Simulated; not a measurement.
input.yaml

```yaml
crystal:
  lattice:
    - [4.6418577228, 0.0, 0.0]
    - [-2.3209288614, 4.0199667087, 0.0]
    - [0.0, 0.0, 2.5697261998]
  atoms:
    - { symbol: Si, position: [1.0, 1.0, 0.0] }
    - { symbol: Si, position: [0.3333333333, 0.6666666667, 0.5] }
    - { symbol: Si, position: [0.6666666667, 0.3333333333, 0.5] }
hamiltonian:
  xc: blyp
  pseudopotentials:
    kind: paw
    paw:
      Si: "pseudopotentials/Si.paw"
basis:
  ecutwfc: 420
  fft_grid_basis: typed
kpoints:
  mp_grid: { grid: [9, 9, 14], shift: [0, 0, 0] }
magnetization:
  spin_polarized: false
scf:
  occupations: { method: fermi_dirac, width: 0.1 }
  lower_state_search: "off"
output:
  stress: true
  write_density: true
  write_potential: true
  elf: true
  volumetric_format: npy
```

and its output:

```
Engine: dft, aarch64-unknown-linux-gnu
Pseudopotentials: kind: paw
Pseudopotential: Si, paw, valence charge 4, recommended cutoff 420 eV (normal) 
Functional definition: BLYP
  parameter beta = 0.0042
  parameter a = 0.04918
  parameter b = 0.132
  parameter c = 0.2533
  parameter d = 0.349
  exchange = b88_x(beta = beta)
  correlation = lyp_c(a = a, b = b, c = c, d = d)
Crystal: 3 atoms, lattice volume = 47.951 Å³
Basis set: ecut = 420 eV, 915 PW (Γ), exchange–correlation on 64×64×36 points (8 copies of the dense FFT grid, shifted against one another)
Bands: 10, of which v1, the nominal top of the filled ones, is band 6 counted from 1 (5 counted from 0)
Symmetry: 24 space group operations
Space group: P6/mmm (ITA 191), of the structure as read, at distance tolerance 3.6e-5 Å
k-points: 96 of 1134
Non-local potential: Si, projectors of the file, l = 0: 2, l = 1: 2, l = 2: 2
PAW form: soft (Blöchl's): semilocal exchange-correlation on the pseudo side does not see the compensation charge
PAW frozen core: Si, regenerated for the run's functional, and the local potential with it (the file was generated under x = pbe(κ = 0.804, μ = 0.2195149727645171), c = pbe(β = 0.06672455060314922))
PAW one-centre angular grid: Si, 110 points (default); XC on 64 Gauss nodes
Initial density: superposition of atomic densities (neutral atoms: chi_scale 0, normalization atom), corrected by the library's trained network
Initial wavefunctions: pseudopotential atomic-orbital guess
Functional: x = b88, c = lyp
SCF iter   1: F=—  HF=-1915.732768 eV  |F-HF|=—  |Δ(HF+E_count)|=         —  Δρ=8.84e-3  dr2=4.25e-2  ethr=1.77e-3  ⟨swp⟩=5.2  Hψ=6763  notcnv=0
SCF iter   2: F=—  HF=-1915.724536 eV  |F-HF|=—  |Δ(HF+E_count)|=   8.23e-3  Δρ=5.60e-3  dr2=1.74e-2  ethr=3.54e-4  ⟨swp⟩=1.0  Hψ=1728  notcnv=0
SCF iter   3: F=—  HF=-1915.719593 eV  |F-HF|=—  |Δ(HF+E_count)|=   4.94e-3  Δρ=2.93e-4  dr2=3.15e-5  ethr=1.45e-4  ⟨swp⟩=2.0  Hψ=1561  notcnv=0
SCF iter   4: F=—  HF=-1915.719623 eV  |F-HF|=—  |Δ(HF+E_count)|=   2.99e-5  Δρ=3.13e-5  dr2=3.28e-7  ethr=2.63e-7  ⟨swp⟩=2.0  Hψ=1566  notcnv=0
iter 5 did not close the SCF: its close was put off for the readings that it lacked (scf_convergence_deferred on its scf_iter line)
SCF iter   5: F=-1915.719623 eV  HF=-1915.719623 eV  |F-HF|=9.35e-9  |Δ(HF+E_count)|=   2.59e-7  Δρ=4.25e-6  dr2=4.06e-9  ethr=2.73e-9  ⟨swp⟩=2.0  Hψ=1587  notcnv=0
SCF iter   6: F=-1915.719623 eV  HF=-1915.719623 eV  |F-HF|=1.28e-10  |Δ(HF+E_count)|=   1.06e-8  Δρ=5.42e-7  dr2=1.03e-10  ethr=3.38e-11  ⟨swp⟩=5.0  Hψ=5302  notcnv=0
SCF 1 converged in 6 iterations: F = -1915.719623 eV  dr2 = 1.03e-10
SCF converged after 6 iterations
Free energy (F): -1915.719623 eV
Harris-Foulkes:  -1915.719623 eV  (|F-HF|=1.28e-10)
Internal energy: -1915.671554 eV  (E = F + TS)
E sigma→0 (E₀):  -1915.695589 eV
Entropy (-TS):   -0.048069 eV (-16.023 meV/atom)
Fermi energy:    9.782659 eV
--- Per-component energies (eV) ---
  E_band       = 53.448710
  E_kinetic    = 119.663216
  E_local      = -10.221800  (includes V_loc(G=0)·N_el)
  E_nonlocal   = 80.529175
  E_hartree    = 2.814041
  E_xc         = -162.300981
  E_vxc        = -135.562893  (∫ρ·V_xc dr)
  E_paw        = -1550.905607  (= ΣΔE_a)
  E_vpaw       = -6.587072  (= ΣTr[D̂ρ^β])
  E_aug_tail   = 0.000022  (compensation charges beyond the density's cutoff)
  E_ewald      = -395.292962
  E_core_change = 0.043343  (= ΣΔE_core)
  E_smearing   = -0.048069  (= −TS)
  E_closure    = 0.000000  (closes the sum)
  Σ components = -1915.719623   (vs F -1915.719623, Δ=0.00e0)
--- Stress (GPa, compression-positive) ---
        1.510411       0.000000       0.000000
       -0.000000       1.510411       0.000000
        0.000000       0.000000       4.078438
  P = ⅓ Tr σ = 2.3664 GPa (23.664 kbar)
--- Band table (eV; the first three rows and the last of 96) ---
  k-point 0: bands = ["-3.6643", "3.7347", "3.9437", "5.7716", "5.7716", "5.8306", "5.8306", "16.3712", "17.7743", "18.7008"]
  k-point 1: bands = ["-3.5527", "3.8428", "4.0527", "5.8728", "5.8728", "5.9371", "5.9371", "14.3230", "18.6916", "18.6916"]
  k-point 2: bands = ["-3.2181", "4.1656", "4.3788", "6.1749", "6.1749", "6.2566", "6.2566", "11.8312", "17.5137", "18.3227"]
  k-point 95: bands = ["4.1267", "4.1267", "4.3823", "4.6785", "5.1389", "5.1389", "11.1751", "12.6789", "12.6789", "13.4124"]
```

Run time: the BLYP equation of state behind this (3 atoms in its input) needed 2.2 s of wall time on 2 threads (processor not recorded). The program was a development build.
